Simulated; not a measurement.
A band-structure calculation of Ga4BiP3 as one 8-atom ordering (P-4m2) on the zincblende lattice with the program, at the level PBE. The cell was relaxed beforehand with r2SCAN.

```yaml
crystal:
  lattice:
    - [4.0028295672, 0.0, 0.0]
    - [0.0, 4.0028295672, 0.0]
    - [0.0, 0.0, 11.3698789222]
  atoms:
    - { symbol: P, position: [0.0, 0.0, 0.2322059017] }
    - { symbol: Ga, position: [0.0, 0.5, 0.1158309127] }
    - { symbol: P, position: [0.5, 0.5, 0.0] }
    - { symbol: Ga, position: [0.5, 0.0, 0.8841690873] }
    - { symbol: P, position: [0.0, 0.0, 0.7677940983] }
    - { symbol: Ga, position: [0.0, 0.5, 0.6520469355] }
    - { symbol: Bi, position: [0.5, 0.5, 0.5] }
    - { symbol: Ga, position: [0.5, 0.0, 0.3479530645] }
kpoints:
  mp_grid: { grid: [6, 6, 2] }
  band_path:
    path:
      - [[0.0, 0.0, 0.0], [5.292748457085e-51, 0.5, 1.178830301918e-67], [0.5, 0.5, -5.793601544096e-34], [0.0, 0.0, 0.0], [7.804587526098e-51, -1.400757951654e-85, 0.5], [7.804587526098e-51, 0.5, 0.5], [0.5, 0.5, 0.5], [7.804587526098e-51, -1.400757951654e-85, 0.5]]
      - [[5.292748457085e-51, 0.5, 1.178830301918e-67], [7.804587526098e-51, 0.5, 0.5]]
      - [[0.5, 0.5, -5.793601544096e-34], [0.5, 0.5, 0.5]]
    npoints: 10
hamiltonian:
  xc: pbe
scf:
  occupations: { method: fermi_dirac, width: 0.02 }
  n_extra_bands: 6
output:
  forces: true
  stress: true
  eigenvalues: true
```

In the abridged output below, numbers in square brackets stand for lines, or ends of lines, that were taken out.
```
Pseudopotential: P, paw, valence charge 5, recommended cutoff 420 eV (normal)
Pseudopotential: Ga, paw, valence charge 13, recommended cutoff 420 eV (normal)
Pseudopotential: Bi, paw, valence charge 15, recommended cutoff 420 eV (normal)
Functional definition: PBE
Crystal: 8 atoms, lattice volume = 182.176 Å³
Basis set: ecut = 420 eV, 3565 PW (Γ)
[1]
Symmetry: 8 space group operations
Space group: P-4m2 (ITA 115)
k-points: 20 of 72
preconditioner: auto → Resta (q_TF=auto, 2.388 Å⁻¹)  ε∞=3.9  [σ=0.020 eV  ℏωp=24.9 eV]
SCF 1 converged in 7 iterations: F = -29797.482822 eV  dr2 = 3.76e-8
SCF converged after 7 iterations
Free energy (F): -29797.482822 eV
Internal energy: -29797.481150 eV  (E = F + TS)
E sigma→0 (E₀):  -29797.481986 eV
Entropy (-TS):   -0.001672 eV (-0.209 meV/atom)
Fermi energy:    8.085963 eV
--- Forces (eV/Å), atoms counted from 1 ---
[2]
--- Stress (GPa, compression-positive) ---
        2.310492       0.000000       0.000000
        0.000000       2.310492       0.000000
        0.000000       0.000000       2.451125
  P = ⅓ Tr σ = 2.3574 GPa (23.574 kbar)
```

Problem. What stood in the gaps? They hold the forces, the band count.

Solution.
```
[1]
Bands: 47, of which v1, the nominal top of the filled ones, is band 41 counted from 1 (40 counted from 0)
[2]
  atom   1  P       0.00000      0.00000      0.00075
  atom   2  Ga      0.00000      0.00000    -0.00520
  atom   3  P       0.00000      0.00000      0.00000
  atom   4  Ga      0.00000      0.00000      0.00520
  atom   5  P       0.00000      0.00000    -0.00075
  atom   6  Ga      0.00000      0.00000      0.10243
  atom   7  Bi      0.00000      0.00000      0.00000
  atom   8  Ga      0.00000      0.00000    -0.10243
```

Command: `dft run input.yaml --threads 2 --pin off --max-ram 20275MiB --backend cpu --events-out ev --progress --plain --runs-dir out`.

Problem. What wall time did it need on 2 threads of AMD EPYC 7R13 Processor (Zen 3), on a shared host, load about 1.6 per core, and what peak of host memory did it reach?

Solution. About 21 s, with a peak of 0.71 GiB.

The cell comes from a prototype generator: it can be a known phase or a hypothetical one. Spin polarisation is off.

Spin-orbit coupling is left out; in compounds of Pb, Bi, Tl or Hg it can lower a gap by up to about 1 eV, split its edges or invert the bands.
